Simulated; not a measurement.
# Structure optimisation: chromium, fcc

Method: DFT, BLYP, plane waves (420 eV) with PAW, scalar-relativistic. (PAW data from PBE, frozen cores regenerated.)

k-point mesh 12×12×9, Fermi-Dirac smearing 0.05 eV, starting moments 1.50, -1.50 μB. Cell and atoms relax.

Starting structure:

```cif
data_structure
_symmetry_space_group_name_H-M 'P 1'
_symmetry_Int_Tables_number 1
_cell_length_a 2.5693
_cell_length_b 2.5693
_cell_length_c 3.6335
_cell_angle_alpha 90.000
_cell_angle_beta 90.000
_cell_angle_gamma 90.000
_cell_volume 23.99
loop_
_atom_site_label
_atom_site_type_symbol
_atom_site_fract_x
_atom_site_fract_y
_atom_site_fract_z
_atom_site_occupancy
Cr1 Cr 0.00000 0.00000 0.00000 1
Cr2 Cr 0.50000 0.50000 0.50000 1
```

**Question.** The pressure at the start is 5.1 GPa. By how much does the volume change?

**Answer.** From 11.99 to 12.22 Å³ per atom, 1.9 %. The final cell has a = 2.384 Å, c = 4.302 Å (c/a = 1.804).

The cell has left the fcc structure type; it ends in I4/mmm.

**Question.** How much energy does the relaxation gain?

**Answer.** 126.9 meV per atom.

**Question.** Which magnetic state does it end in?

**Answer.** non-magnetic.

Timing: the BLYP relaxation behind this (2 atoms in its input) took 2.6 min on 2 threads (processor not recorded). The program was a development build.
